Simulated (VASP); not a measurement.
# GaAs (P4_2/mmc) in VASP: notebook

One crystal, GaAs, is run at these levels: PBE; tasks: single point, relaxation of cell and atoms.

Everything below comes from runs of VASP 6.6.1. Logs are shortened: lines on timing, memory, paths and dates and some standing lists are left out, and cuts for length are marked.

**1. The structure**

The structure is tetragonal, space group P4_2/mmc (No. 131). The conventional cell has a = 3.817 Å, b = 3.817 Å, c = 6.815 Å, α = 90.00°, β = 90.00°, γ = 90.00°. Around Ga (site symmetry mmm) lie 4 As at 2.56 Å. As (site symmetry -4m2) has 4 Ga at 2.56 Å as nearest neighbours.

The cell was built by a generator and needn't be a form met in nature.

**2. Single point, PBE**

INCAR reads:

```
SYSTEM = GaAs
PREC = Accurate ; ENCUT = 520
EDIFF = 1E-7 ; ISMEAR = 0
SIGMA = 0.1 ; LREAL = .False.
LASPH = .True. ; NELM = 60
ALGO = Fast ; ISIF = 2
LWAVE = .False. ; LCHARG = .True.
GGA = PE ; LELF = .True.
LVHAR = .True. ; NBANDS = 26
```

KPOINTS reads:

```
regular mesh
0
Gamma
  12 12 8
  0 0 0
```

POSCAR reads:

```
GaAs
1.0
    3.8170844679      0.0000000000      0.0000000000
    0.0000000000      3.8170844679      0.0000000000
    0.0000000000      0.0000000000      6.8154127764
Ga As
2 2
Direct
    0.5000000000      0.0000000000      0.0000000000
    0.0000000000      0.5000000000      0.5000000000
    0.0000000000      0.0000000000      0.2500000000
    0.0000000000      0.0000000000      0.7500000000
```

Potentials or basis: VASP PAW PBE potentials, release 64 (Ga_d, As).

Started as:

```sh
cat potpaw_PBE.64/Ga_d/POTCAR potpaw_PBE.64/As/POTCAR > POTCAR
mpirun -np 1 vasp_std > vasp.out
```

OUTCAR:

```text
SYSTEM = GaAs
   PREC = Accurate
   ENCUT = 520
   EDIFF = 1E-7
   ISMEAR = 0
   LREAL = .False.
   LASPH = .True.
   NELM = 60
   ISIF = 2
   GGA = PE

 ion  position               nearest neighbor table
   1  0.500  0.000  0.000-   3 2.56   4 2.56   3 2.56   4 2.56
   2  0.000  0.500  0.500-   3 2.56   4 2.56   3 2.56   4 2.56
   3  0.000  0.000  0.250-   1 2.56   2 2.56   2 2.56   1 2.56
   4  0.000  0.000  0.750-   1 2.56   2 2.56   2 2.56   1 2.56

  LATTYP: Found a simple tetragonal cell.
 ALAT       =     3.8170844679
 C/A-ratio  =     1.7855022161

  Lattice vectors:

 A1 = (   3.8170844679,   0.0000000000,   0.0000000000)
 A2 = (   0.0000000000,   3.8170844679,   0.0000000000)
 A3 = (   0.0000000000,   0.0000000000,   6.8154127764)

Analysis of symmetry for initial positions (statically):
=====================================================================
 Subroutine PRICEL returns:
 Original cell was already a primitive cell.

 Routine SETGRP: Setting up the symmetry group for a
 simple tetragonal supercell.

 Subroutine GETGRP returns: Found 16 space group operations
 (whereof  8 operations were pure point group operations)
 out of a pool of 16 trial point group operations.

The static configuration has the point symmetry D_2h.
 The point group associated with its full space group is D_4h.

Analysis of symmetry for dynamics (positions and initial velocities):
=====================================================================
 Subroutine PRICEL returns:
 Original cell was already a primitive cell.

 Routine SETGRP: Setting up the symmetry group for a
 simple tetragonal supercell.

 Subroutine GETGRP returns: Found 16 space group operations
 (whereof  8 operations were pure point group operations)
 out of a pool of 16 trial point group operations.

The dynamic configuration has the point symmetry D_2h.
 The point group associated with its full space group is D_4h.

 Subroutine INISYM returns: Found 16 space group operations
 (whereof  8 operations are pure point group operations),
 and found     1 'primitive' translations

----------------------------------------------------------------------------------------

                                     Primitive cell

  volume of cell :      99.3015

  direct lattice vectors                    reciprocal lattice vectors
     3.817084468  0.000000000  0.000000000     0.261980055  0.000000000  0.000000000
     0.000000000  3.817084468  0.000000000     0.000000000  0.261980055  0.000000000
     0.000000000  0.000000000  6.815412776     0.000000000  0.000000000  0.146726256

  length of vectors
     3.817084468  3.817084468  6.815412776     0.261980055  0.261980055  0.146726256

  position of ions in fractional coordinates (direct lattice)
     0.500000000  0.000000000  0.000000000
     0.000000000  0.500000000  0.500000000
     0.000000000  0.000000000  0.250000000
     0.000000000  0.000000000  0.750000000

  ion indices of the primitive-cell ions
   primitive index   ion index
                 1           1
                 2           2
                 3           3
                 4           4

----------------------------------------------------------------------------------------

 KPOINTS: regular mesh

Automatic generation of k-mesh.
 Grid dimensions read from file:
 generate k-points for:   12   12    8

 Generating k-lattice:

  Cartesian coordinates                     Fractional coordinates (reciprocal lattice)
     0.021831671  0.000000000  0.000000000     0.083333333  0.000000000  0.000000000
     0.000000000  0.021831671  0.000000000     0.000000000  0.083333333  0.000000000
     0.000000000  0.000000000  0.018340782     0.000000000  0.000000000  0.125000000

  Length of vectors
     0.021831671  0.021831671  0.018340782

  Shift w.r.t. Gamma in fractional coordinates (k-lattice)
     0.000000000  0.000000000  0.000000000

 Subroutine IBZKPT returns following result:
 ===========================================

 Found    140 irreducible k-points:

 Following reciprocal coordinates:
            Coordinates               Weight
  0.000000  0.000000  0.000000      1.000000
  0.083333  0.000000  0.000000      4.000000
  0.166667  0.000000  0.000000      4.000000
  0.250000  0.000000  0.000000      4.000000
  0.333333  0.000000  0.000000      4.000000
  0.416667  0.000000  0.000000      4.000000
[... 16 lines left out ...]
  0.333333  0.333333  0.000000      4.000000
  0.416667  0.333333  0.000000      8.000000
 [... further k-points ...]
   k-points           NKPTS =    140   k-points in BZ     NKDIM =    140   number of bands    NBANDS=     26
   number of dos      NEDOS =    301   number of ions     NIONS =      4
   total plane-waves  NPLWV =  42336
   dimension x,y,z NGX =    28 NGY =   28 NGZ =   54
   dimension x,y,z NGXF=    56 NGYF=   56 NGZF=  108
   ions per type =               2   2
   NGX,Y,Z   is equivalent  to a cutoff of  12.19, 12.19, 13.17 a.u.
   NGXF,Y,Z  is equivalent  to a cutoff of  24.39, 24.39, 26.34 a.u.
 SYSTEM =  GaAs
   PREC   = accura    normal or accurate (medium, high low for compatibility)
   ISTART =      0    job   : 0-new  1-cont  2-samecut
   ICHARG =      2    charge: 1-file 2-atom 10-const
   ISPIN  =      1    spin polarized calculation?
   LNONCOLLINEAR =      F non collinear calculations
   LSORBIT =      F    spin-orbit coupling
   LASPH  =      T    aspherical Exc in radial PAW
   ENCUT  =  520.0 eV  38.22 Ry    6.18 a.u.   7.10  7.10 12.67*2*pi/ulx,y,z
   NELM   =     60;   NELMIN=  2; NELMDL= -5     # of ELM steps
   EDIFF  = 0.1E-06   stopping-criterion for ELM
   LREAL  =      F    real-space projection
   EDIFFG = 0.1E-05   stopping-criterion for IOM
   NSW    =      0    number of steps for IOM
   IBRION =     -1    ionic relax: 0-MD 1-quasi-New 2-CG
   NFREE  =      0    steps in history (QN), initial steepest desc. (CG)
   ISIF   =      2    stress and relaxation
   ISYM   =      2    0-nonsym 1-usesym 2-fastsym
   POTIM  = 0.5000    time-step for ionic-motion
   TEBEG  =    0.0;   TEEND  =   0.0 temperature during run
   PSTRESS=    0.0 pullay stress
   NELECT =      36.0000    total number of electrons
   NUPDOWN=      -1.0000    fix difference up-down
   EMIN   =  10.00;   EMAX   =-10.00  energy-range for DOS
   EFERMI =   0.00;   METHOD = LEGACY
   ISMEAR =     0;   SIGMA  =   0.10  broadening in eV -4-tet -1-fermi 0-gaus
   EFERMI_NEDOS =   21; number of points for ismear=-14 and -15
   IALGO  =     68    algorithm
   IMIX   =      4    mixing-type and parameters
     AMIX     =   0.40;   BMIX     =  1.00
     AMIX_MAG =   1.60;   BMIX_MAG =  1.00
  volume/ion in A,a.u.               =      24.83       167.53
  Fermi-wavevector in a.u.,A,eV,Ry     =   1.167321  2.205917 18.539831  1.362639
  Thomas-Fermi vector in A             =   2.303823
   LORBIT       =      0    0 simple, 1 ext, 2 COOP (PROOUT), +10 PAW based schemes
   GGA     = PE    functional components
   LHFCALC =     F    Hartree Fock is set to
   AEXX    =    0.0000 exact exchange contribution
   IVDW    =     0    specifies the selected vdW correction
   LEPSILON=     F    determine dielectric tensor
   LRPA    =     F    only Hartree local field effects (RPA)
 non-spin polarized calculation
 RMM-DIIS sequential band-by-band and
 Gauss-broadening in eV      SIGMA  =   0.10
  energy-cutoff  :      520.00
  volume of cell :       99.30
 maximum number of plane-waves:      2702
   NGX = 15   NGY = 15   NGZ = 25

 number of electron      36.0000049 magnetization

 Free energy of the ion-electron system (eV)
  ---------------------------------------------------
  ext. energy  EPLUGINS =         0.00000000
  ---------------------------------------------------
  free energy    TOTEN  =       -14.37372675 eV

  energy without entropy =      -14.36334949  energy(sigma->0) =      -14.36853812

 E-fermi :   3.4890     XC(G=0):  -9.2922

 val. band max:        3.4886387433   @ k =   0.5000   0.3333   0.3750
 cond. band min:       3.4913241254   @ k =   0.3333   0.0833   0.2500
 fundamental gap:      0.0026853821
 Fermi energy:         3.4890205747

 k-point     1 :       0.0000    0.0000    0.0000
  band No.  band energies     occupation
      1     -11.7442      2.00000
      2     -11.6652      2.00000
      3     -11.5869      2.00000
      4     -11.5869      2.00000
      5     -11.5720      2.00000
      6     -11.5692      2.00000
[... 18 lines left out ...]
     25       8.3689      0.00000
     26       8.6775      0.00000

 k-point     2 :       0.0833    0.0000    0.0000
  band No.  band energies     occupation
      1     -11.7398      2.00000
      2     -11.6636      2.00000
      3     -11.5894      2.00000
      4     -11.5863      2.00000
      5     -11.5726      2.00000
      6     -11.5700      2.00000
[... 18 lines left out ...]
     25       8.6605      0.00000
     26       9.1540      0.00000

 k-point     3 :       0.1667    0.0000    0.0000
  band No.  band energies     occupation
      1     -11.7280      2.00000
      2     -11.6593      2.00000
      3     -11.6001      2.00000
      4     -11.5848      2.00000
      5     -11.5763      2.00000
      6     -11.5745      2.00000
[... 18 lines left out ...]
     25       9.6031      0.00000
     26       9.9024      0.00000

 k-point     4 :       0.2500    0.0000    0.0000
  band No.  band energies     occupation
      1     -11.7126      2.00000
      2     -11.6539      2.00000
      3     -11.6204      2.00000
      4     -11.5825      2.00000
      5     -11.5820      2.00000
      6     -11.5774      2.00000
[... 18 lines left out ...]
     25      10.2133      0.00000
     26      10.5857      0.00000
[... 496 lines left out ...]
      1     -11.6945      2.00000
      2     -11.6504      2.00000
      3     -11.6341      2.00000
      4     -11.5902      2.00000
      5     -11.5891      2.00000
      6     -11.5866      2.00000
[... 18 lines left out ...]
     25      10.8336      0.00000
     26      11.2339      0.00000

 k-point    23 :       0.3333    0.3333    0.0000
  band No.  band energies     occupation
      1     -11.6930      2.00000
      2     -11.6506      2.00000
      3     -11.6321      2.00000
      4     -11.5896      2.00000
      5     -11.5884      2.00000
      6     -11.5877      2.00000
[... 18 lines left out ...]
     25      11.3190      0.00000
     26      11.7842      0.00000

 k-point    24 :       0.4167    0.3333    0.0000
  band No.  band energies     occupation
      1     -11.7061      2.00000
      2     -11.6401      2.00000
      3     -11.6292      2.00000
      4     -11.5910      2.00000
      5     -11.5907      2.00000
      6     -11.5896      2.00000
[... 18 lines left out ...]
     25      11.1163      0.00000
     26      11.7311      0.00000

 [... further k-points ...]

------------------------ aborting loop because EDIFF is reached ----------------------------------------

  FORCE on cell =-STRESS in cart. coord.  units (eV):
  Direction    XX          YY          ZZ          XY          YZ          ZX
  --------------------------------------------------------------------------------------
  -------------------------------------------------------------------------------------
  Total        0.0674587      0.0674587      0.1167649      0.0000000      0.0000000      0.0000000
  in kB        1.0884112      1.0884112      1.8839409      0.0000000      0.0000000      0.0000000
  external PRESSURE =       1.3535878 kB  Pullay stress =       0.0000000 kB

 VOLUME and BASIS-vectors are now :
 -----------------------------------------------------------------------------
  energy-cutoff  :      520.00
  volume of cell :       99.30
      direct lattice vectors                 reciprocal lattice vectors
     3.817084468  0.000000000  0.000000000     0.261980055  0.000000000  0.000000000
     0.000000000  3.817084468  0.000000000     0.000000000  0.261980055  0.000000000
     0.000000000  0.000000000  6.815412776     0.000000000  0.000000000  0.146726256

 POSITION                                       TOTAL-FORCE (eV/Angst)
 -----------------------------------------------------------------------------------
      1.90854      0.00000      0.00000         0.000000      0.000000     -0.000000
      0.00000      1.90854      3.40771         0.000000      0.000000     -0.000000
      0.00000      0.00000      1.70385         0.000000      0.000000      0.000000
      0.00000      0.00000      5.11156        -0.000000     -0.000000     -0.000000
 -----------------------------------------------------------------------------------
    total drift:                                0.000000      0.000000     -0.000000

  FREE ENERGIE OF THE ION-ELECTRON SYSTEM (eV)
  ---------------------------------------------------
  free  energy   TOTEN  =       -14.3737267513 eV

  energy  without entropy=      -14.3633494865  energy(sigma->0) =      -14.36853812
```

Run time: 3.2 min. Hardware: 1 thread of Intel Xeon Platinum 8559C (Emerald Rapids), shared host; peak memory 0.43 GiB.

What came out:

```
Free energy            : -14.3737 eV
Pressure               : 0.1 GPa
Band gap on the k mesh : none (metal or under the smearing width)
```

Stress tensor (GPa, compression positive):
```
0.11 0.00 0.00
0.00 0.11 0.00
0.00 0.00 0.19
```

Levels at points of the mesh, in eV from the Fermi level:
```tsv
k point	band 15	band 16	band 17	band 18	band 19	band 20	band 21	band 22
(0.00, 0.00, 0.00)	-1.87	-1.51	-0.80	0.37	0.37	1.81	3.22	3.22
(0.50, 0.00, 0.00)	-3.70	-1.84	-1.22	0.33	0.77	0.84	3.95	4.09
(0.50, 0.50, 0.00)	-4.73	-3.12	-3.12	-0.93	0.58	0.58	1.19	1.45
(0.00, 0.00, 0.50)	-1.45	-1.45	-0.63	-0.63	1.07	1.07	3.62	3.62
(0.50, 0.00, 0.50)	-4.11	-3.25	-1.03	0.32	0.70	1.31	2.30	4.00
(0.50, 0.50, 0.50)	-3.52	-3.52	-2.25	-2.25	-0.18	-0.18	2.19	2.19
```

[end of part 1 of 2]
